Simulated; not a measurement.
input.yaml

```yaml
crystal:
  lattice:
    - [4.4403324772, 0.0, 0.0]
    - [0.0, 4.4403324772, 0.0]
    - [0.0, 0.0, 4.4403324772]
  atoms:
    - { symbol: Mn, position: [0.0, 0.0, 0.0], spin: -0.26 }
    - { symbol: Mn, position: [0.5, 0.5, 0.5], spin: -0.26 }
    - { symbol: Mn, position: [0.25, 0.0, 0.5], spin: -0.077 }
    - { symbol: Mn, position: [0.75, 0.0, 0.5], spin: -0.077 }
    - { symbol: Mn, position: [0.5, 0.25, 1.0], spin: -0.077 }
    - { symbol: Mn, position: [0.5, 0.75, 0.0], spin: -0.077 }
    - { symbol: Mn, position: [1.0, 0.5, 0.25], spin: -0.077 }
    - { symbol: Mn, position: [1.0, 0.5, 0.75], spin: -0.077 }
hamiltonian:
  xc: revpbe
  pseudopotentials:
    kind: paw
    paw:
      Mn: "pseudopotentials/Mn.paw"
basis:
  ecutwfc: 420
  fft_grid_basis: typed
kpoints:
  mp_grid: { grid: [8, 8, 8], shift: [0, 0, 0] }
magnetization:
  spin_polarized: true
scf:
  occupations: { method: fermi_dirac, width: 0.05 }
```

Output

```
Engine: dft, aarch64-unknown-linux-gnu
Pseudopotentials: kind: paw
Pseudopotential: Mn, paw, valence charge 15, recommended cutoff 420 eV (normal) 
Functional definition: revPBE
  parameter kappa = 1.245
  parameter beta = 0.06672455060314922
  exchange = pbe_x(kappa = kappa, mu = beta*pi^2/3)
  correlation = pbe_c(beta = beta)
Crystal: 8 atoms, lattice volume = 87.548 Å³
Basis set: ecut = 420 eV, 1743 PW (Γ)
Bands: 73, of which v1, the nominal top of the filled ones, is band 60 counted from 1 (59 counted from 0)
Symmetry: 48 space group operations
Space group: Pm-3n (ITA 223), of the structure as read, at distance tolerance 4.4e-5 Å
Magnetic group: BNS 223.104 (UNI 1606), of the structure as read, at distance tolerance 4.4e-5 Å
k-points: 35 of 512
Non-local potential: Mn, projectors of the file, l = 0: 3, l = 1: 2, l = 2: 3, l = 3: 1
PAW form: soft (Blöchl's): semilocal exchange-correlation on the pseudo side does not see the compensation charge
PAW frozen core: Mn, regenerated for the run's functional, and the local potential with it (the file was generated under x = pbe(κ = 0.804, μ = 0.2195149727645171), c = pbe(β = 0.06672455060314922))
PAW one-centre angular grid: Mn, 590 points (default); XC on 64 Gauss nodes
Initial density: superposition of atomic densities (chi_scale 0.1, normalization cell)
Starting moments: Σ|m| = 0.982 μB on 8 of 8 sites
Initial wavefunctions: pseudopotential atomic-orbital guess
Functional: x = revpbe(κ = 1.245, μ = 0.2195149727645171), c = pbe(β = 0.06672455060314922)
SCF iter   1: F=—  HF=-31215.096286 eV  |F-HF|=—  |Δ(HF+E_count)|=         —  Δρ=7.01e-2 (↑6.00e-2 ↓7.01e-2)  dr2=1.02e1  dr2_m=4.63e-2  M=-0.411 μB ∫|m|=0.441 μB  β_m=0.30  ethr=3.10e-3  ⟨swp⟩=4.7  Hψ=15135  notcnv=0
Mixer restart at iter 1: flushing history
spin=Collinear: Kerker preconditioning applied to the charge; magnetization (m = ρ↑ − ρ↓) channel mixes plain (no charge-response kernel on spin).
SCF iter   2: F=—  HF=-31211.410423 eV  |F-HF|=—  |Δ(HF+E_count)|=    3.69e0  Δρ=2.94e-2 (↑2.78e-2 ↓2.94e-2)  dr2=2.06e0  dr2_m=6.48e-3  M=-0.623 μB ∫|m|=0.636 μB  β_m=0.40  ethr=3.10e-3  ⟨swp⟩=3.0  Hψ=9138  notcnv=0  defer=9
SCF iter   3: F=—  HF=-31214.570727 eV  |F-HF|=—  |Δ(HF+E_count)|=    3.16e0  Δρ=1.01e-2 (↑1.01e-2 ↓9.23e-3)  dr2=1.35e-1  dr2_m=1.06e-2  M=-0.923 μB ∫|m|=0.929 μB  β_m=0.67  ethr=1.71e-3  ⟨swp⟩=2.5  Hψ=7925  notcnv=0  defer=9
SCF iter   4: F=—  HF=-31216.508910 eV  |F-HF|=—  |Δ(HF+E_count)|=    1.94e0  Δρ=9.30e-3 (↑4.31e-3 ↓9.30e-3)  dr2=5.65e-2  dr2_m=2.30e-2  M=-1.338 μB ∫|m|=1.346 μB  β_m=0.83  ethr=1.13e-4  ⟨swp⟩=3.0  Hψ=11457  notcnv=0
SCF iter   5: F=—  HF=-31216.547753 eV  |F-HF|=—  |Δ(HF+E_count)|=   3.88e-2  Δρ=8.95e-3 (↑5.24e-3 ↓8.95e-3)  dr2=7.33e-2  dr2_m=2.13e-2  M=-1.642 μB ∫|m|=1.656 μB  β_m=0.81  ethr=4.71e-5  ⟨swp⟩=3.1  Hψ=10510  notcnv=0
SCF iter   6: F=—  HF=-31216.545218 eV  |F-HF|=—  |Δ(HF+E_count)|=   2.54e-3  Δρ=5.33e-3 (↑5.33e-3 ↓1.48e-3)  dr2=1.51e-2  dr2_m=6.38e-3  M=-2.059 μB ∫|m|=2.090 μB  β_m=0.71  ethr=4.71e-5  ⟨swp⟩=3.0  Hψ=9190  notcnv=0
SCF iter   7: F=—  HF=-31216.543666 eV  |F-HF|=—  |Δ(HF+E_count)|=   1.55e-3  Δρ=1.07e-3 (↑1.07e-3 ↓1.03e-3)  dr2=2.50e-3  dr2_m=1.74e-4  M=-2.471 μB ∫|m|=2.532 μB  β_m=0.83  ethr=1.25e-5  ⟨swp⟩=2.0  Hψ=7971  notcnv=0
SCF iter   8: F=—  HF=-31216.543787 eV  |F-HF|=—  |Δ(HF+E_count)|=   1.21e-4  Δρ=6.06e-4 (↑6.06e-4 ↓6.01e-4)  dr2=1.46e-4  dr2_m=2.42e-4  M=-2.422 μB ∫|m|=2.481 μB  β_m=0.91  ethr=2.09e-6  ⟨swp⟩=2.0  Hψ=7104  notcnv=0
SCF iter   9: F=—  HF=-31216.543884 eV  |F-HF|=—  |Δ(HF+E_count)|=   9.72e-5  Δρ=7.49e-4 (↑4.12e-4 ↓7.49e-4)  dr2=8.82e-5  dr2_m=2.67e-4  M=-2.477 μB ∫|m|=2.542 μB  β_m=0.96  ethr=1.22e-7  ⟨swp⟩=2.0  Hψ=9204  notcnv=0
SCF iter  10: F=—  HF=-31216.543760 eV  |F-HF|=—  |Δ(HF+E_count)|=   1.25e-4  Δρ=5.51e-4 (↑5.51e-4 ↓4.42e-4)  dr2=9.48e-5  dr2_m=1.56e-4  M=-2.430 μB ∫|m|=2.492 μB  β_m=0.97  ethr=7.35e-8  ⟨swp⟩=2.3  Hψ=9417  notcnv=0
SCF iter  11: F=—  HF=-31216.543990 eV  |F-HF|=—  |Δ(HF+E_count)|=   2.30e-4  Δρ=5.26e-4 (↑2.10e-4 ↓5.26e-4)  dr2=8.73e-5  dr2_m=9.87e-5  M=-2.461 μB ∫|m|=2.524 μB  β_m=0.76  ethr=7.35e-8  ⟨swp⟩=2.2  Hψ=9460  notcnv=0
SCF iter  12: F=—  HF=-31216.544018 eV  |F-HF|=—  |Δ(HF+E_count)|=   2.81e-5  Δρ=1.69e-4 (↑1.16e-4 ↓1.69e-4)  dr2=7.29e-6  dr2_m=1.43e-5  M=-2.485 μB ∫|m|=2.552 μB  β_m=0.91  ethr=7.27e-8  ⟨swp⟩=2.9  Hψ=10216  notcnv=0
SCF iter  13: F=—  HF=-31216.544039 eV  |F-HF|=—  |Δ(HF+E_count)|=   2.08e-5  Δρ=9.34e-5 (↑5.41e-5 ↓9.34e-5)  dr2=1.75e-5  dr2_m=6.52e-7  M=-2.497 μB ∫|m|=2.567 μB  β_m=0.96  ethr=6.07e-9  ⟨swp⟩=3.0  Hψ=11144  notcnv=0
SCF iter  14: F=—  HF=-31216.544041 eV  |F-HF|=—  |Δ(HF+E_count)|=   2.19e-6  Δρ=4.05e-5 (↑2.83e-5 ↓4.05e-5)  dr2=3.28e-6  dr2_m=1.76e-7  M=-2.496 μB ∫|m|=2.567 μB  β_m=0.98  ethr=6.07e-9  ⟨swp⟩=2.0  Hψ=6943  notcnv=0
SCF iter  15: F=—  HF=-31216.544041 eV  |F-HF|=—  |Δ(HF+E_count)|=   8.22e-9  Δρ=8.66e-6 (↑4.99e-6 ↓8.66e-6)  dr2=2.25e-8  dr2_m=3.07e-8  M=-2.496 μB ∫|m|=2.567 μB  β_m=0.99  ethr=2.74e-9  ⟨swp⟩=2.0  Hψ=7102  notcnv=0
SCF iter  16: F=—  HF=-31216.544041 eV  |F-HF|=—  |Δ(HF+E_count)|=   1.10e-8  Δρ=2.79e-6 (↑2.79e-6 ↓2.62e-6)  dr2=2.00e-8  dr2_m=8.91e-10  M=-2.496 μB ∫|m|=2.567 μB  β_m=0.99  ethr=1.88e-11  ⟨swp⟩=2.3  Hψ=9599  notcnv=0
SCF iter  17: F=-31216.544041 eV  HF=-31216.544041 eV  |F-HF|=4.62e-8  |Δ(HF+E_count)|=   4.22e-9  Δρ=4.01e-6 (↑3.14e-6 ↓4.01e-6)  dr2=4.93e-8  dr2_m=1.80e-10  M=-2.496 μB ∫|m|=2.566 μB  ethr=1.66e-11  ⟨swp⟩=1.5  Hψ=13483  notcnv=0
SCF 1 converged in 17 iterations: F = -31216.544041 eV  dr2 = 4.93e-8
SCF converged after 17 iterations
Magnetization: -2.4958 μB (58.7521 up, 61.2479 down)
Absolute magnetization: 2.5662 μB (∫|ρ↑−ρ↓|, with the PAW one-centre terms)
Spin contamination: 0.0155 ħ² per cell (⟨S²⟩ above its minimum at these occupations)
Per-site moments (μB) at R_I (Å): [(-0.23471964785779595, 1.0239162926147962), (-0.23471964785779612, 1.0239162926147962), (-0.3271007397732357, 0.9158185734225), (-0.32710073977323584, 0.9158185734225), (-0.3271007397732356, 0.9158185734225), (-0.3271007397732355, 0.9158185734225), (-0.32710073977323567, 0.9158185734225), (-0.3271007397732357, 0.9158185734225)]
Free energy (F): -31216.544041 eV
Harris-Foulkes:  -31216.544041 eV  (|F-HF|=4.62e-8)
Internal energy: -31216.439267 eV  (E = F + TS)
E sigma→0 (E₀):  -31216.491654 eV
Entropy (-TS):   -0.104774 eV (-13.097 meV/atom)
Fermi energy:    20.188378 eV
--- Per-component energies (eV) ---
  E_band       = -1306.624901
  E_kinetic    = 2463.559698
  E_local      = -12712.993319  (includes V_loc(G=0)·N_el)
  E_nonlocal   = 1886.507425
  E_hartree    = 5290.615862
  E_xc         = -925.775703
  E_vxc        = -1185.393103  (∫ρ·V_xc dr)
  E_paw        = -10396.693050  (= ΣΔE_a)
  E_vpaw       = -2339.539154  (= ΣTr[D̂ρ^β])
  E_aug_tail   = -0.000075  (compensation charges beyond the density's cutoff)
  E_ewald      = -16821.375851
  E_core_change = -0.284254  (= ΣΔE_core)
  E_smearing   = -0.104774  (= −TS)
  E_closure    = 0.000000  (closes the sum)
  Σ components = -31216.544041   (vs F -31216.544041, Δ=0.00e0)
```

Launched by

```sh
dft run input.yaml --threads 4 --pin off --max-ram 8192MiB --backend cpu --events-out ev --progress --plain --runs-dir out
```

On 4 threads of Arm Neoverse V1 (shared host) this took about 21 s of wall time and 79 s of CPU time, with 0.72 GiB at the peak.
